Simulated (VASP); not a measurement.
# YN in VASP: work function with PBEsol

Aim: the work function of YN with PBEsol.

Everything below comes from runs of VASP 6.6.1. Logs are shortened: lines on timing, memory, paths and dates and some standing lists are left out, and cuts for length are marked.

## (1) Starting point

The cell holds a slab with vacuum, 12 atoms: a = 3.432 Å, b = 3.432 Å, c = 26.136 Å, α = 90.00°, β = 90.00°, γ = 90.00°.

The cell was built by a generator and needn't be a form met in nature.

## (2) Work function, PBEsol

Contents of INCAR:

```
SYSTEM = YN
PREC = Accurate ; ENCUT = 520
EDIFF = 1E-6 ; ISMEAR = 0
SIGMA = 0.03 ; LREAL = .False.
LASPH = .True. ; NELM = 60
ALGO = Normal ; ISIF = 2
LWAVE = .False. ; LCHARG = .True.
LDIPOL = .True. ; IDIPOL = 3
DIPOL = 0.5 0.5 0.500 ; GGA = PS
LVHAR = .True. ; LVACPOTAV = .True.
KPAR = 4
```

Contents of KPOINTS:

```
regular mesh
0
Gamma
  8 8 1
  0 0 0
```

Contents of POSCAR:

```
YN                                      
1.0
    3.4324801700      0.0000000000      0.0000000000
    0.0000000000      3.4324801700      0.0000000000
    0.0000000000      0.0000000000     26.1356500000
  Y               N             
     6     6
Direct
     1.0000000000000000    0.0000000000000000    0.2700746688483686
     0.5000000000000000    0.5000000000000000    0.3606796698008776
     0.0000000000000000    1.0000000000000000    0.4535606662288243
     0.5000000000000000    0.5000000000000000    0.5464393337711759
     0.0000000000000000    0.0000000000000000    0.6393203301991223
     0.5000000000000000    0.5000000000000000    0.7299253311516314
     0.5000000000000000    0.5000000000000000    0.2717325243595888
     0.0000000000000000    1.0000000000000000    0.3597664148129189
     0.5000000000000000    0.5000000000000000    0.4538794327097262
     0.0000000000000000    0.0000000000000000    0.5461205672902737
     0.5000000000000000    0.5000000000000000    0.6402335851870811
     0.0000000000000000    1.0000000000000000    0.7282674756404112
```

Potentials or basis: VASP PAW PBE potentials, release 64 (Y_sv, N).

On the command line:

```bash
$ cat potpaw_PBE.64/Y_sv/POTCAR potpaw_PBE.64/N/POTCAR > POTCAR
$ mpirun -np 4 vasp_std > vasp.out
```

OUTCAR:

```text
SYSTEM = YN
   PREC = Accurate
   ENCUT = 520
   EDIFF = 1E-6
   ISMEAR = 0
   LREAL = .False.
   LASPH = .True.
   NELM = 60
   ISIF = 2
   GGA = PS

 ion  position               nearest neighbor table
   1  0.000  0.000  0.270-   8 2.34   7 2.43   7 2.43   7 2.43   7 2.43   2 3.39   2 3.39   2 3.39
                             2 3.39
   2  0.500  0.500  0.361-   7 2.32   8 2.43   8 2.43   8 2.43   8 2.43   9 2.44   1 3.39   1 3.39
                             1 3.39   1 3.39   3 3.43   3 3.43   3 3.43   3 3.43
   3  0.000  0.000  0.454-  10 2.42   9 2.43   9 2.43   9 2.43   9 2.43   8 2.45   4 3.43   4 3.43
                             4 3.43   4 3.43   2 3.43   2 3.43   2 3.43   2 3.43
   4  0.500  0.500  0.546-   9 2.42  10 2.43  10 2.43  10 2.43  10 2.43  11 2.45   3 3.43   3 3.43
                             3 3.43   3 3.43   5 3.43   5 3.43   5 3.43   5 3.43
   5  0.000  0.000  0.639-  12 2.32  11 2.43  11 2.43  11 2.43  11 2.43  10 2.44   6 3.39   6 3.39
                             6 3.39   6 3.39   4 3.43   4 3.43   4 3.43   4 3.43
   6  0.500  0.500  0.730-  11 2.34  12 2.43  12 2.43  12 2.43  12 2.43   5 3.39   5 3.39   5 3.39
                             5 3.39
   7  0.500  0.500  0.272-   2 2.32   1 2.43   1 2.43   1 2.43   1 2.43
   8  0.000  0.000  0.360-   1 2.34   2 2.43   2 2.43   2 2.43   2 2.43   3 2.45
   9  0.500  0.500  0.454-   4 2.42   3 2.43   3 2.43   3 2.43   3 2.43   2 2.44
  10  0.000  0.000  0.546-   3 2.42   4 2.43   4 2.43   4 2.43   4 2.43   5 2.44
  11  0.500  0.500  0.640-   6 2.34   5 2.43   5 2.43   5 2.43   5 2.43   4 2.45
  12  0.000  0.000  0.728-   5 2.32   6 2.43   6 2.43   6 2.43   6 2.43

  LATTYP: Found a simple tetragonal cell.
 ALAT       =     3.4324801700
 C/A-ratio  =     7.6142173314

  Lattice vectors:

 A1 = (   3.4324801700,   0.0000000000,   0.0000000000)
 A2 = (   0.0000000000,   3.4324801700,   0.0000000000)
 A3 = (   0.0000000000,   0.0000000000,  26.1356500000)

Analysis of symmetry for initial positions (statically):
=====================================================================
 Subroutine PRICEL returns:
 Original cell was already a primitive cell.

 Routine SETGRP: Setting up the symmetry group for a
 simple tetragonal supercell.

 Subroutine GETGRP returns: Found 16 space group operations
 (whereof  8 operations were pure point group operations)
 out of a pool of 16 trial point group operations.

The static configuration has the point symmetry C_4v.
 The point group associated with its full space group is D_4h.

Analysis of symmetry for dynamics (positions and initial velocities):
[... 141 lines left out ...]
     AMIX     =   0.40;   BMIX     =  1.00
     AMIX_MAG =   1.60;   BMIX_MAG =  1.00
  volume/ion in A,a.u.               =      25.66       173.17
  Fermi-wavevector in a.u.,A,eV,Ry     =   1.110066  2.097720 16.765730  1.232246
  Thomas-Fermi vector in A             =   2.246613
   LORBIT       =      0    0 simple, 1 ext, 2 COOP (PROOUT), +10 PAW based schemes
   GGA     = PS    functional components
   LHFCALC =     F    Hartree Fock is set to
   AEXX    =    0.0000 exact exchange contribution
   IVDW    =     0    specifies the selected vdW correction
   LEPSILON=     F    determine dielectric tensor
   LRPA    =     F    only Hartree local field effects (RPA)
 non-spin polarized calculation
 Gauss-broadening in eV      SIGMA  =   0.03
  energy-cutoff  :      520.00
  volume of cell :      307.93
 maximum number of plane-waves:      8321
 NGX is ok and might be reduce to    28
   NGX = 13   NGY = 13   NGZ = 97

 number of electron      95.9999992 magnetization

 dipolmoment           0.000000      0.000000     -0.000000 electrons x Angstroem

 Free energy of the ion-electron system (eV)
  ---------------------------------------------------
  ext. energy  EPLUGINS =         0.00000000
  ---------------------------------------------------
  free energy    TOTEN  =      -113.13046937 eV

  energy without entropy =     -113.13033016  energy(sigma->0) =     -113.13039977

 E-fermi :   0.9678     XC(G=0):  -7.0432

 val. band max:        0.9257451930   @ k =   0.0000   0.0000   0.0000
 cond. band min:       1.0033093718   @ k =   0.0000   0.0000   0.0000
 fundamental gap:      0.0775641788
 Fermi energy:         0.9678356371

 k-point     1 :       0.0000    0.0000    0.0000
  band No.  band energies     occupation
      1     -40.0966      2.00000
      2     -40.0966      2.00000
      3     -39.7641      2.00000
      4     -39.6804      2.00000
      5     -39.5207      2.00000
      6     -39.5161      2.00000
[... 889 lines left out ...]
     56       5.1114      0.00000
     57       6.3738      0.00000

------------------------ aborting loop because EDIFF is reached ----------------------------------------

  FORCE on cell =-STRESS in cart. coord.  units (eV):
  Direction    XX          YY          ZZ          XY          YZ          ZX
  --------------------------------------------------------------------------------------
  -------------------------------------------------------------------------------------
  Total       -3.5814657     -3.5814657     -0.1106036      0.0000000      0.0000000     -0.0000000
  in kB      -18.6346827    -18.6346827     -0.5754805      0.0000000      0.0000000     -0.0000000
  external PRESSURE =     -12.6149486 kB  Pullay stress =       0.0000000 kB

 VOLUME and BASIS-vectors are now :
 -----------------------------------------------------------------------------
  energy-cutoff  :      520.00
  volume of cell :      307.93
      direct lattice vectors                 reciprocal lattice vectors
     3.432480170  0.000000000  0.000000000     0.291334531  0.000000000  0.000000000
     0.000000000  3.432480170  0.000000000     0.000000000  0.291334531  0.000000000
     0.000000000  0.000000000 26.135650000     0.000000000  0.000000000  0.038261914

 POSITION                                       TOTAL-FORCE (eV/Angst)
 -----------------------------------------------------------------------------------
      0.00000      0.00000      7.05858        -0.000000     -0.000000      0.004810
      1.71624      1.71624      9.42660         0.000000      0.000000     -0.001969
      0.00000      0.00000     11.85410        -0.000000      0.000000      0.006087
      1.71624      1.71624     14.28155         0.000000      0.000000     -0.006087
      0.00000      0.00000     16.70905        -0.000000     -0.000000      0.001969
      1.71624      1.71624     19.07707        -0.000000      0.000000     -0.004810
      1.71624      1.71624      7.10191        -0.000000     -0.000000     -0.001189
      0.00000      0.00000      9.40273         0.000000      0.000000     -0.002762
      1.71624      1.71624     11.86243        -0.000000      0.000000      0.001912
      0.00000      0.00000     14.27322        -0.000000     -0.000000     -0.001912
      1.71624      1.71624     16.73292        -0.000000     -0.000000      0.002762
      0.00000      0.00000     19.03374        -0.000000      0.000000      0.001189
 -----------------------------------------------------------------------------------
    total drift:                               -0.000000      0.000000     -0.000000

  FREE ENERGIE OF THE ION-ELECTRON SYSTEM (eV)
  ---------------------------------------------------
  free  energy   TOTEN  =      -113.1304693726 eV

  energy  without entropy=     -113.1303301626  energy(sigma->0) =     -113.13039977

 vacuum level on the upper side and lower side of the slab         4.196         4.196
```

OSZICAR:

```text
N       E                     dE             d eps       ncg     rms          rms(c)
DAV:   1     0.754781183289E+03    0.75478E+03   -0.48538E+04  1822   0.159E+03
DAV:   2    -0.390716489684E+02   -0.79385E+03   -0.76297E+03  2107   0.422E+02
DAV:   3    -0.127485644263E+03   -0.88414E+02   -0.86309E+02  2417   0.106E+02
[... 21 lines left out ...]
DAV:  25    -0.113130433856E+03   -0.15726E-03   -0.11208E-05  1678   0.942E-03    0.669E-03
DAV:  26    -0.113130449879E+03   -0.16023E-04   -0.86711E-07  1356   0.397E-03    0.592E-03
DAV:  27    -0.113130466014E+03   -0.16135E-04   -0.22588E-06  1350   0.784E-03    0.332E-03
DAV:  28    -0.113130468875E+03   -0.28618E-05   -0.58259E-07  1201   0.360E-03    0.310E-03
DAV:  29    -0.113130469373E+03   -0.49713E-06   -0.13118E-07  1204   0.155E-03
   1 F= -.11313047E+03 E0= -.11313040E+03  d E =-.139210E-03
```

Run time: 1.8 min. Hardware: 4 MPI ranks of Intel Xeon 6975P-C (Granite Rapids), shared host; peak memory 0.5 GiB.

What came out:

* Free energy: -113.1305 eV
* Largest force: 0.006 eV/Å
* Band gap on the k mesh: 0.08 eV, direct
* Ionisation potential of the upper face: 3.27 eV

Forces in eV/Å, atoms in the order of the input:
```
Y    0.000  0.000  0.005
Y    0.000  0.000 -0.002
Y    0.000  0.000  0.006
Y    0.000  0.000 -0.006
Y    0.000  0.000  0.002
Y    0.000  0.000 -0.005
N    0.000  0.000 -0.001
N    0.000  0.000 -0.003
N    0.000  0.000  0.002
N    0.000  0.000 -0.002
N    0.000  0.000  0.003
N    0.000  0.000  0.001
```

Levels at points of the mesh, in eV from the valence-band top:
| k point | band 44 | band 45 | band 46 | band 47 | band 48 | band 49 | band 50 | band 51 | band 52 | band 53 |
| --- | --- | --- | --- | --- | --- | --- | --- | --- | --- | --- |
| (0.00, 0.00, 0.00) | -0.39 | -0.08 | -0.08 | 0.00 | 0.00 | 0.08 | 0.39 | 0.88 | 1.57 | 1.87 |
| (0.50, 0.00, 0.00) | -2.01 | -1.91 | -1.91 | -1.52 | -1.52 | 3.51 | 3.51 | 4.44 | 4.44 | 4.68 |
| (0.50, 0.50, 0.00) | -0.98 | -0.51 | -0.51 | -0.41 | -0.41 | 0.61 | 0.61 | 1.66 | 1.66 | 2.84 |

Caveat: the PAW data sets were made with another functional, which shifts forces and pressure a little.
